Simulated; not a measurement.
AgAu: the effect of functional

Crystal: AgAu.

```xyz
2
Lattice="2.9180 0.0000 0.0000 0.0000 2.9180 0.0000 0.0000 0.0000 4.1895" Properties=species:S:1:pos:R:3 pbc="T T T"
Ag    0.0000    0.0000    0.0000
Au    1.4590    1.4590    2.0948
```

The cell was built by a generator and needn't be a form met in nature.

Alike in all runs:

```yaml
Program: an electronic-structure code
Task: band structure
Potentials_or_basis: built-in PAW
k_mesh: 5 × 5 × 4
Occupations: fermi-dirac, width 0.05 eV
Spin: no spin polarisation
```

```csv
functional,cutoff,pressure (GPa)
LDA,420 eV (not typed: the program's choice for these potentials),?
PBEsol,420 eV (not typed: the program's choice for these potentials),-8.1
r2SCAN,500 eV (not typed: the program's choice for these potentials),-3.9
```

**Question.** What does the run with functional LDA give?

**Answer.** Pressure -12.5 GPa.

Caveats: all runs use coarse meshes; the PAW data sets come from PBE, with cores solved anew for the run's functional, which leaves a small shift of forces and pressure.

Wall times with 2 atoms in the input: PBEsol band structure, 1.8 s; LDA band structure, 2.3 s; r2SCAN band structure, 3.9 s. They ran on 2 threads of Arm Neoverse V1. This isn't a like-for-like benchmark. The hosts were shared, and the program was a development build.
